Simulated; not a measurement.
This input for GdMg3 (BiF3-type structure, lowered slightly to R-3m when read at 0.01 Å) was spoiled on purpose:

```yaml
crystal:
  lattice:
    - [1.253532791015e-11, 3.681179669813, 3.681179669787]
    - [3.681179669813, 1.253532791015e-11, 3.681179669787]
    - [7.348581895433, 7.348581895433, 0.01377744411662]
  atoms:
    - { symbol: GDx, position: [0.0, 0.0, 0.0], spin: 7.0 }
    - { symbol: Mg, position: [0.4999999982667, 0.4999999982667, 0.2500000026] }
    - { symbol: Mg, position: [0.2498598748667, 0.2498598748667, 0.1252101877] }
    - { symbol: Mg, position: [0.7501401200667, 0.7501401200667, 0.3747898199] }
    - { symbol: Gd, position: [0.0, 0.0, 0.5], spin: -7.0 }
    - { symbol: Mg, position: [0.5000000017333, 0.5000000017333, 0.7499999974] }
    - { symbol: Mg, position: [0.2498598799333, 0.2498598799333, 0.6252101801] }
    - { symbol: Mg, position: [0.7501401251333, 0.7501401251333, 0.8747898123] }
basis:
  ecutwfc: 420
  ecutrho_ratio: 4
kpoints:
  mp_grid: { grid: [8, 8, 4] }
hamiltonian:
  xc: pbe
scf:
  occupations: { method: gaussian, width: 0.05 }
  max_iter: 60
output:
  forces: true
  stress: true
magnetization:
  spin_polarized: true
```

Launched as:
```sh
dft run input.yaml --threads 2 --pin off --max-ram 2662MiB --backend cpu --events-out ev --progress --plain --runs-dir out
```

**Question.** What is wrong with it?

**Answer.** An unknown element. Against the sound input: crystal.atoms[0].symbol: "Gd" → "GDx" (the cap on iterations is only a precaution).

What the program printed:

```
Error: YAML parse error: error: line 7 column 17: `GDx` is not an element symbol (H … Og, case-exact)
```

The input was refused before any iteration. Run time: 0.02 s on 2 threads of Arm Neoverse V2, with other jobs on the host, peak memory 0.02 GiB. The run before the change (PBE, 420 eV, 8×8×4 mesh) gave:

```tsv
run	P (GPa)	gap on the mesh (eV)	cell moment (μB)	largest force component (eV/Å)
sound	0.0	metal	0.00	0.004
```

The two runs also differ in their start: the sound one had the moments 7.85, 0.00, 0.00, 0.00, -7.85, 0.00, 0.00, 0.00 μB typed, and went on from the state of an earlier run.

The compound is reported in the structure type of the start.

Of that run: Without a U the 4f levels of Gd lie too near the Fermi level, so their share of the states there, and what hangs on it, is overstated. The run wasn't fully tested for a lower electronic state.
